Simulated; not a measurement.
This AlGa5P6 structure is the end of a relaxation. The cell was found from a structure generator's guess, not taken from experiment.

Theory: DFT PBE, scalar-relativistic, plane waves, PAW. Cutoff 420 eV, Γ-centred mesh, Gaussian smearing, no spin polarisation.

```
Al Ga P
1.0
     3.88293    0.00000    0.00000
    -1.94147    3.36272    0.00000
     0.00000    0.00000   19.18228
Al Ga P
1 5 6
Cartesian
  0.0000 2.2418 12.7817
  1.9415 1.1209 3.1968
  1.9415 1.1209 9.5936
  1.9415 1.1209 15.9857
  0.0000 2.2418 19.1815
  0.0000 2.2418 6.3943
  1.9415 1.1209 5.5898
  1.9415 1.1209 11.9876
  1.9415 1.1209 18.3776
  0.0000 2.2418 2.3923
  0.0000 2.2418 8.7874
  0.0000 2.2418 15.1737
```

The zero of energy is the elements' standard structures at the same level; no fitted shifts are applied. The references include black phosphorus.

Q: What space group does it have?

A: P3m1 (No. 156), with Al and Ga ordered on wurtzite sites. Conventional cell: a = 3.883 Å, c = 19.182 Å. Around Al lie 4 P at 2.38–2.39 Å; around Ga on its first site lie 4 P at 2.38–2.39 Å; Ga on its second site is surrounded by 4 P at 2.38–2.39 Å; P on its first site has 4 Ga at 2.38–2.39 Å; 8 more sites not described.

Q: What is its formation energy per atom?

A: −0.457 eV/atom. It lies below the elements, which doesn't yet make it stable against other compounds or structures.

Q: Is it a metal?

A: No, the gap on the 12×12×2 mesh is 1.37 eV.

The last run used a 12×12×2 mesh (in the run's order of axes) for its 12-atom cell and Gaussian smearing of 0.02 eV. Kohn–Sham gaps at this level usually fall short of measured ones. The reference form of P is held partly by dispersion forces, which this level lacks. A later test with randomly moved atoms came back to the same energy, though modes that don't fit the test's cell weren't probed.

Wall-clock times with 12 atoms in the input, where recorded: PBE single point, 4.7 s; PBE cell relaxation (2 runs), 22 to 95 s each. They ran on 4 threads of Intel Xeon at 2.5 GHz (Skylake/Cascade Lake). Launch command: `dft run input.yaml --threads 4 --pin off --max-ram 8192MiB --backend cpu --events-out ev --progress --plain --runs-dir out`. The times give a sense of scale, and aren't a controlled comparison. The hosts were shared, so the times are rough. The program was a development build.
